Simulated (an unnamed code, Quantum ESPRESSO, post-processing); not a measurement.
# 2H-MoTe2, 1 layer in a field-effect set-up, part 4 of 7

Aim: where the induced charge goes and how the bands change when 2H-MoTe2, 1 layer is doped by a gate.

Quantum ESPRESSO 7.5; plane-wave DFT, PBE, PseudoDojo fully relativistic norm-conserving pseudopotentials; geometry by the unnamed code with PAW datasets.

So far. Step 3 (SCF with pw.x: neutral sheet, no gate): The run needed 17 iterations to bring the estimated error under 1e-07 Ry. Step 6 (Band structure: neutral sheet, no gate): Along this path the valence top lies at K and the conduction bottom at K.

## 7. SCF with pw.x: charge -0.0218 e against a gate

gate = .true. adds a charged plate at zgate that balances tot_charge; a barrier (block_1 to block_2, block_height) keeps the electrons off it, and dipfield leaves the far side free of field. Negative tot_charge adds electrons. The total energies that the log prints beside a gate are not used here.

g1.in reads:

```
&control
  prefix = 'g1'
  outdir = './out'
  pseudo_dir = './pseudo'
  calculation = 'scf'
  tprnfor = .true.
  tefield = .true.
  dipfield = .true.
  gate = .true.
/
&system
  ibrav = 0
  nat = 3
  ntyp = 2
  ecutwfc = 72
  ecutrho = 288
  occupations = 'smearing'
  smearing = 'fd'
  degauss = 0.002
  edir = 3
  emaxpos = 0.213032
  eopreg = 0.01
  eamp = 0.0
  zgate = 0.225032
  block = .true.
  block_1 = 0.147435
  block_2 = 0.302629
  block_height = 2.0
  tot_charge = -0.0218
  nbnd = 58
  noncolin = .true.
  lspinorb = .true.
/
&electrons
  conv_thr = 1e-07
  mixing_beta = 0.4
  electron_maxstep = 120
  mixing_mode = 'local-TF'
  startingpot = 'file'
/
ATOMIC_SPECIES
  Te  127.6000  Te.dojo-fr-pbe-0.4-standard.upf
  Mo  95.9500  Mo.dojo-fr-pbe-0.4-standard.upf
CELL_PARAMETERS angstrom
  3.55494921264795 0.00000000000000 -0.00000000000000
  -1.77747460632398 3.07867632731662 0.00000000000000
  -0.00000000000000 -0.00000000000000 25.77410263060000
ATOMIC_POSITIONS crystal
  Te  0.333333333333 0.666666666667 0.429852891555
  Mo  0.000000000000 -0.000000000000 0.499999994385
  Te  0.333333333333 0.666666666667 0.570147114060
K_POINTS automatic
  12 12 1 0 0 0
```

The run is started by

```
$ cp -r out/g0.save out/g1.save
$ OMP_NUM_THREADS=1 mpirun -n 8 pw.x -nk 8 -in g1.in > g1.out
```

The program printed:

```text
[banner, memory and clock lines left out]
Program PWSCF v.7.5 starts
[citation notice left out]

[...]
Message from routine setup:
[...]
bravais-lattice index     =            0
     lattice parameter (alat)  =       6.7179  a.u.
     unit-cell volume          =    1903.6083 (a.u.)^3
     number of atoms/cell      =            3
     number of atomic types    =            2
     number of electrons       =        46.02
     number of Kohn-Sham states=           58
     kinetic-energy cutoff     =      72.0000  Ry
     charge density cutoff     =     288.0000  Ry
     scf convergence threshold =      1.0E-07
     mixing beta               =       0.4000
     number of iterations used =            8  local-TF  mixing
     Exchange-correlation= PBE
                           (   1   4   3   4   0   0   0)
     Non magnetic calculation with spin-orbit

[...]
PseudoPot. # 1 for Te read from file:
     ./pseudo/Te.dojo-fr-pbe-0.4-standard.upf
     Pseudo is Norm-conserving + core correction, Zval = 16.0
     Generated using ONCVPSP code by D. R. Hamann
     Using radial grid of 1324 points, 10 beta functions with:
                l(1) =   0
                l(2) =   0
                l(3) =   1
                l(4) =   1
                l(5) =   1
                l(6) =   1
                l(7) =   2
                l(8) =   2
                l(9) =   2
               l(10) =   2

     PseudoPot. # 2 for Mo read from file:
     ./pseudo/Mo.dojo-fr-pbe-0.4-standard.upf
     Pseudo is Norm-conserving + core correction, Zval = 14.0
     Generated using ONCVPSP code by D. R. Hamann
     Using radial grid of 1640 points, 10 beta functions with:
                l(1) =   0
                l(2) =   0
                l(3) =   1
                l(4) =   1
                l(5) =   1
                l(6) =   1
                l(7) =   2
                l(8) =   2
                l(9) =   2
               l(10) =   2

     atomic species   valence    mass     pseudopotential
     Te               16.00   127.60000     Te( 1.00)
     Mo               14.00    95.95000     Mo( 1.00)

      6 Sym. Ops. (no inversion) found

                                    s                        frac. trans.

      isym =  1     identity

 cryst.   s( 1) = (     1          0          0      )
                  (     0          1          0      )
                  (     0          0          1      )

 cart.    s( 1) = (  1.0000000  0.0000000  0.0000000 )
                  (  0.0000000  1.0000000  0.0000000 )
                  (  0.0000000  0.0000000  1.0000000 )

      isym =  2     120 deg rotation - cryst. axis [0,0,1]

 cryst.   s( 2) = (     0          1          0      )
                  (    -1         -1          0      )
                  (     0          0          1      )

 cart.    s( 2) = ( -0.5000000 -0.8660254  0.0000000 )
                  (  0.8660254 -0.5000000  0.0000000 )
                  (  0.0000000  0.0000000  1.0000000 )

      isym =  3     120 deg rotation - cryst. axis [0,0,-1]

 cryst.   s( 3) = (    -1         -1          0      )
                  (     1          0          0      )
                  (     0          0          1      )

 cart.    s( 3) = ( -0.5000000  0.8660254  0.0000000 )
                  ( -0.8660254 -0.5000000  0.0000000 )
                  (  0.0000000  0.0000000  1.0000000 )

      isym =  4     inv. 180 deg rotation - cart. axis [1,0,0]

 cryst.   s( 4) = (    -1          0          0      )
                  (     1          1          0      )
                  (     0          0          1      )

 cart.    s( 4) = ( -1.0000000 -0.0000000  0.0000000 )
                  (  0.0000000  1.0000000  0.0000000 )
                  (  0.0000000  0.0000000  1.0000000 )

      isym =  5     inv. 180 deg rotation - cryst. axis [0,1,0]

 cryst.   s( 5) = (     1          1          0      )
                  (     0         -1          0      )
                  (     0          0          1      )

 cart.    s( 5) = (  0.5000000  0.8660254  0.0000000 )
                  (  0.8660254 -0.5000000  0.0000000 )
                  (  0.0000000  0.0000000  1.0000000 )

      isym =  6     inv. 180 deg rotation - cryst. axis [1,1,0]

 cryst.   s( 6) = (     0         -1          0      )
                  (    -1          0          0      )
                  (     0          0          1      )

 cart.    s( 6) = (  0.5000000 -0.8660254  0.0000000 )
                  ( -0.8660254 -0.5000000  0.0000000 )
                  (  0.0000000  0.0000000  1.0000000 )

[...]
number of k points=    19  Fermi-Dirac smearing, width (Ry)=  0.0020
[...]
Dense  grid:   156743 G-vectors     FFT dimensions: (  40,  40, 270)

     Adding charged plate to compensate the charge of the system - add_gatefield
     see PRB 89, 245406 (2014), works only for 2D systems perpendicular to z
                                i.e. 3rd lattice vector is (0,0,c)

        prefactor of the potential in [Ha a.u.]:    -0.003505
               position of the gate within cell:     0.22503
         ion-gate + gate-gate contribution to the total energy:    -3.075771
                         gate-gate contribution:     0.000620

        Adding potential to prevent charge spilling into region of the gate
        Potential is linearly increased and decreased within the first/last eopreg of block_size
        block_size =  0.15519 in units of unit cell length
        block_height =  2.00000 in Ry

     The initial density is read from file :
     ./out/g1.save/charge-density

[...]
negative rho (up, down):  2.725E-04 0.000E+00

[...]
Dipole               -0.1756 Ry au,         -0.4464 Debye
[...]
total energy              =    -562.46334798 Ry
     estimated scf accuracy    <       0.00000265 Ry

     iteration # 11     ecut=    72.00 Ry     beta= 0.40
[...]
[...]
------------------
[...]
negative rho (up, down):  1.851E-04 0.000E+00

[...]
Dipole               -0.1765 Ry au,         -0.4486 Debye
[...]
total energy              =    -562.46334707 Ry
     estimated scf accuracy    <       0.00000090 Ry

     iteration # 12     ecut=    72.00 Ry     beta= 0.40
[...]
[...]
------------------
[...]
negative rho (up, down):  2.910E-05 0.000E+00

[...]
Dipole               -0.1771 Ry au,         -0.4501 Debye
[...]
total energy              =    -562.46334654 Ry
     estimated scf accuracy    <       0.00000044 Ry

     iteration # 13     ecut=    72.00 Ry     beta= 0.40
[...]
[...]
------------------
[...]
Dipole               -0.1769 Ry au,         -0.4497 Debye
[...]
End of self-consistent calculation

          k = 0.0000 0.0000 0.0000 ( 19553 PWs)   bands (ev):

   -60.7490 -60.7490 -37.4522 -37.4522 -37.4299 -37.4299 -37.4034 -37.4034
   -37.3786 -37.3786 -36.5613 -36.5613 -35.9934 -35.9934 -35.9687 -35.9687
   -35.9581 -35.9581 -35.9320 -35.9320 -35.9281 -35.9281 -35.9010 -35.9010
   -34.0802 -34.0802 -33.9990 -33.9990 -12.6295 -12.6295 -11.6936 -11.6936
    -5.0339  -5.0339  -2.0554  -2.0554  -1.7018  -1.7018  -1.5924  -1.5924
    -1.1335  -1.1335  -0.8288  -0.8288  -0.4905  -0.4905   2.6113   2.6113
     2.9127   2.9127   3.2596   3.2596   3.5117   3.5117   4.2244   4.2245
     4.9290   4.9291

     occupation numbers
     1.0000   1.0000   1.0000   1.0000   1.0000   1.0000   1.0000   1.0000
     1.0000   1.0000   1.0000   1.0000   1.0000   1.0000   1.0000   1.0000
     1.0000   1.0000   1.0000   1.0000   1.0000   1.0000   1.0000   1.0000
     1.0000   1.0000   1.0000   1.0000   1.0000   1.0000   1.0000   1.0000
     1.0000   1.0000   1.0000   1.0000   1.0000   1.0000   1.0000   1.0000
     1.0000   1.0000   1.0000   1.0000   1.0000   1.0000   0.0000   0.0000
     0.0000   0.0000   0.0000   0.0000   0.0000   0.0000   0.0000   0.0000
     0.0000   0.0000

          k = 0.0000 0.0962 0.0000 ( 19533 PWs)   bands (ev):

   -60.7485 -60.7485 -37.4519 -37.4519 -37.4296 -37.4296 -37.4033 -37.4031
   -37.3787 -37.3785 -36.5653 -36.5649 -35.9959 -35.9904 -35.9722 -35.9671
   -35.9568 -35.9562 -35.9328 -35.9326 -35.9287 -35.9229 -35.9031 -35.8976
   -34.0799 -34.0799 -34.0044 -34.0044 -12.5363 -12.5361 -11.6288 -11.6286
    -4.9323  -4.9316  -2.1931  -2.1921  -1.8605  -1.8603  -1.6202  -1.6199
    -1.1765  -1.1728  -0.8340  -0.8286  -0.5032  -0.4929   2.4205   2.4263
     2.5532   2.5559   3.1166   3.1185   3.1657   3.1665   4.3626   4.3930
     5.0522   5.0556

     occupation numbers
     1.0000   1.0000   1.0000   1.0000   1.0000   1.0000   1.0000   1.0000
     1.0000   1.0000   1.0000   1.0000   1.0000   1.0000   1.0000   1.0000
     1.0000   1.0000   1.0000   1.0000   1.0000   1.0000   1.0000   1.0000
     1.0000   1.0000   1.0000   1.0000   1.0000   1.0000   1.0000   1.0000
     1.0000   1.0000   1.0000   1.0000   1.0000   1.0000   1.0000   1.0000
     1.0000   1.0000   1.0000   1.0000   1.0000   1.0000   0.0000   0.0000
     0.0000   0.0000   0.0000   0.0000   0.0000   0.0000   0.0000   0.0000
     0.0000   0.0000

[...]
the Fermi energy is     1.0311 ev

!    total energy              =    -562.46334661 Ry
     estimated scf accuracy    <       0.00000002 Ry
     smearing contrib. (-TS)   =      -0.00005412 Ry
     internal energy E=F+TS    =    -562.46329249 Ry

     The total energy is F=E-TS. E is the sum of the following terms:
     one-electron contribution =   -3613.80559351 Ry
     hartree contribution      =    1806.40764830 Ry
     xc contribution           =    -119.13157126 Ry
     ewald contribution        =    1367.14178857 Ry
     electric field correction =       0.00020667 Ry
     gate field correction     =      -3.07577126 Ry

     convergence has been achieved in  13 iterations

     Forces acting on atoms (cartesian axes, Ry/au):

     atom    1 type  1   force =     0.00000000    0.00000000   -0.00110348
     atom    2 type  2   force =     0.00000000    0.00000000   -0.00116911
     atom    3 type  1   force =     0.00000000    0.00000000    0.00227259
     The non-local contrib.  to forces
     atom    1 type  1   force =     0.00000000    0.00000000    0.52913082
     atom    2 type  2   force =     0.00000000   -0.00000000    0.00272953
     atom    3 type  1   force =     0.00000000    0.00000000   -0.54618949
     The ionic contribution  to forces
     atom    1 type  1   force =     0.00000000   -0.00000000 -116.61767890
     atom    2 type  2   force =    -0.00000000    0.00000000   -0.00000152
     atom    3 type  1   force =     0.00000000   -0.00000000  116.61768042
     The local contribution  to forces
     atom    1 type  1   force =     0.00000000   -0.00000000  116.00169101
     atom    2 type  2   force =     0.00000000   -0.00000000   -0.08030987
     atom    3 type  1   force =     0.00000000   -0.00000000 -116.15937927
     The core correction contribution to forces
     atom    1 type  1   force =     0.00000000   -0.00000000   -0.01775267
     atom    2 type  2   force =     0.00000000    0.00000000   -0.00014430
     atom    3 type  1   force =     0.00000000   -0.00000000    0.01797970
     The Hubbard contrib.    to forces
     atom    1 type  1   force =     0.00000000    0.00000000    0.00000000
     atom    2 type  2   force =     0.00000000    0.00000000    0.00000000
     atom    3 type  1   force =     0.00000000    0.00000000    0.00000000
     The SCF correction term to forces
     atom    1 type  1   force =     0.00000000    0.00000000    0.00029272
     atom    2 type  2   force =    -0.00000000   -0.00000000    0.00005857
     atom    3 type  1   force =    -0.00000000   -0.00000000    0.00043509

     Gate contribution to forces:
     atom    1 type  1   force =     0.00000000    0.00000000    0.06620744
     atom    2 type  2   force =     0.00000000    0.00000000    0.04416452
     atom    3 type  1   force =     0.00000000    0.00000000    0.03474003

     Total force =     0.002784     Total SCF correction =     0.000528
     SCF correction compared to forces is large: reduce conv_thr to get better values

[...]
```

Hardware: 8 MPI ranks of Arm Neoverse N1, shared host.

Numbers from this step:

- Fermi energy: 1.031 eV

The run needed 13 iterations to bring the estimated error under 1e-07 Ry.

## 8. Valence density

g1.rho.in reads:

```
&inputpp
  prefix = 'g1'
  outdir = './out'
  filplot = 'g1.rho.dat'
  plot_num = 0
/
```

The run is started by

```
$ OMP_NUM_THREADS=1 mpirun -n 8 pp.x -in g1.rho.in > g1.rho.out
```

Hardware: 8 MPI ranks.

Read from the output:

```
electrons by integration : 46.02 e
```

The density integrates to 46.022 electrons, as the 46.02 of the input ask.

## 9. Electrostatic potential

The potential should show the barrier, the kink at the plate, the step of the dipole correction and a flat far side.

g1.pot.in reads:

```
&inputpp
  prefix = 'g1'
  outdir = './out'
  filplot = 'g1.pot.dat'
  plot_num = 11
/
```

The run is started by

```
$ OMP_NUM_THREADS=1 mpirun -n 8 pp.x -in g1.pot.in > g1.pot.out
```

The program printed:

```text
[banner, memory and clock lines left out]
Program POST-PROC v.7.5 starts
[citation notice left out]

[...]
./out/g1.save/

[...]
Calling punch_plot, plot_num =  11

     Adding external electric field

     Computed dipole along edir(3) :
        Dipole               -0.1769 Ry au,         -0.4497 Debye
        Dipole field         -0.0012 Ry au,

        Potential amp.        0.1126 Ry
        Total length         48.2189 bohr

     Writing data to file  g1.pot.dat
     Message from routine chdens:
     namelist plot not found or invalid, exiting
```

Electrostatic potential energy of an electron, with the sawtooth; zero at the Fermi level. The potential energy, planar mean by z:

| z (Å) | potential energy, planar mean (eV) |
| --- | --- |
| 0 | 3.76 |
| 1 | 3.76 |
| 2 | 3.76 |
| 3 | 3.76 |
| 4 | 24.9 |
| 5 | 31.0 |
| 6 | 29.5 |
| 7 | 29.9 |
| 8 | 3.00 |
| 9 | 3.19 |
| 10 | 0.473 |
| 11 | -16.1 |
| 12 | -5.22 |
| 13 | -24.4 |
| 14 | -6.94 |
| 15 | -13.2 |
| 16 | 2.03 |
| 17 | 3.65 |
| 18 | 3.75 |
| 19 | 3.76 |
| 20 | 3.76 |
| 21 | 3.76 |
| 22 | 3.76 |
| 23 | 3.76 |
| 24 | 3.76 |
| 25 | 3.76 |

## 10. Induced charge

The planar mean oscillates, so the rows of the table below give means over windows of 1 Å about each position, cut where the curve ends. Its maxima inside the range that stand out by 2 % of the span (Å: e/Å³): 9.9: 0.00148, 12.9: 6.8e-4, 13.7: 7.4e-5. Its minima: 7.7: -1.2e-4, 12.5: -2.7e-4, 13.3: -1.6e-4.

Planar mean against z; means over each step:

z (Å), planar mean (e/Å³) and a bar from the least value:
```
        4    0.00000 ##
        5    0.00000 ##
        6    0.00000 #
        7   -0.00004 #
        8   -0.00007 
        9    0.00052 ##############
       10    0.00124 ##############################
       11    0.00028 ########
       12   -0.00004 #
       13    0.00010 ####
       14    0.00001 ##
       15   -0.00001 #
       16   -0.00001 #
       17    0.00000 ##
       18    0.00000 ##
       19    0.00000 ##
```

Running integral, electrons below z against z:

| z (Å) | running integral, electrons below z (e/Å²) |
| --- | --- |
| 5 | -8.2e-8 |
| 6 | -1.1e-6 |
| 7 | -1.4e-5 |
| 8 | -1.0e-4 |
| 9 | 3.6e-5 |
| 10 | 0.00117 |
| 11 | 0.00185 |
| 12 | 0.00196 |
| 13 | 0.00202 |
| 14 | 0.00202 |
| 15 | 0.00200 |
| 16 | 0.00200 |
| 17 | 0.00199 |
| 18 | 0.00199 |
| 19 | 0.00199 |
| 20 | 0.00199 |
| 21 | 0.00199 |
| 22 | 0.00199 |
| 23 | 0.00199 |
| 24 | 0.00199 |
| 25 | 0.00199 |

## 11. Ground state: charge -0.0655 e against a gate

g2.in, as its differences from the input of step 7:

```diff
@@ -1,3 +1,3 @@
 &control
-  prefix = 'g1'
+  prefix = 'g2'
   outdir = './out'
@@ -28,3 +28,3 @@
   block_height = 2.0
-  tot_charge = -0.0218
+  tot_charge = -0.0655
   nbnd = 58
```

The run is started by

```
$ cp -r out/g1.save out/g2.save
$ OMP_NUM_THREADS=1 mpirun -n 8 pw.x -nk 8 -in g2.in > g2.out
```

The program printed:

```text
[banner, memory and clock lines left out]
Program PWSCF v.7.5 starts
[...]
Message from routine setup:
[...]
number of electrons       =        46.07
     number of Kohn-Sham states=           58
     kinetic-energy cutoff     =      72.0000  Ry
     charge density cutoff     =     288.0000  Ry
[...]
number of k points=    19  Fermi-Dirac smearing, width (Ry)=  0.0020
[...]
Dense  grid:   156743 G-vectors     FFT dimensions: (  40,  40, 270)
[...]
The initial density is read from file :
[...]
Starting wfcs are   56 randomized atomic wfcs +    2 random wfcs
[...]
negative rho (up, down):  1.683E-03 0.000E+00
[...]
estimated scf accuracy    <       0.25051324 Ry
[...]
negative rho (up, down):  7.782E-03 0.000E+00
[...]
estimated scf accuracy    <       0.13562277 Ry
[...]
negative rho (up, down):  8.819E-03 0.000E+00
[...]
estimated scf accuracy    <       0.00698871 Ry
[...]
negative rho (up, down):  7.896E-03 0.000E+00
[...]
estimated scf accuracy    <       0.00092065 Ry
[...]
negative rho (up, down):  7.372E-03 0.000E+00
[...]
estimated scf accuracy    <       0.00038525 Ry
[...]
negative rho (up, down):  4.486E-03 0.000E+00
[...]
estimated scf accuracy    <       0.00023501 Ry
[...]
negative rho (up, down):  4.189E-03 0.000E+00
[...]
estimated scf accuracy    <       0.00011011 Ry
[...]
negative rho (up, down):  2.493E-03 0.000E+00
[...]
estimated scf accuracy    <       0.00007855 Ry
[...]
negative rho (up, down):  2.067E-03 0.000E+00
[...]
estimated scf accuracy    <       0.00006544 Ry
[...]
negative rho (up, down):  1.144E-03 0.000E+00
[...]
estimated scf accuracy    <       0.00002871 Ry
[...]
negative rho (up, down):  7.193E-04 0.000E+00
[...]
estimated scf accuracy    <       0.00001110 Ry
[...]
negative rho (up, down):  1.276E-04 0.000E+00
[...]
Total length         48.2189 bohr
[...]
estimated scf accuracy    <       0.00000147 Ry
[...]
Computed dipole along edir(3) :
[...]
Dipole               -0.5020 Ry au,         -1.2759 Debye
        Dipole field         -0.0033 Ry au,
        Potential amp.        0.3196 Ry
        Total length         48.2189 bohr
[...]
the Fermi energy is     1.3451 ev
!    total energy              =    -567.70741065 Ry
     estimated scf accuracy    <       0.00000009 Ry
     smearing contrib. (-TS)   =      -0.00026271 Ry
     internal energy E=F+TS    =    -567.70714794 Ry
[...]
one-electron contribution =   -3614.83335169 Ry
     hartree contribution      =    1808.36953414 Ry
     xc contribution           =    -119.15283029 Ry
     ewald contribution        =    1367.14178857 Ry
     electric field correction =       0.00166334 Ry
     gate field correction     =      -9.23395199 Ry
     convergence has been achieved in  13 iterations
[...]
Total force =     0.004280     Total SCF correction =     0.001633
[...]
```

This step gave:

| Quantity | Value |
| --- | --- |
| Fermi energy | 1.345 eV |

(Part 4 of 7 ends here.)

[Logs are printed without paths, hosts, clocks, repeated set-up lines and the standing remarks that a program may print on its own settings, such as how far it seeks lower states.]

[Hosts, paths, dates, database ids (printed as entryN), source tags and the programs' standing remarks are cut or masked in the printed files.]

[Maps of the electrostatic potential energy from the unnamed code leave out the sawtooth potential of an applied field or a dipole correction, so their vacuum need not be flat; planar profiles and work functions include it.]
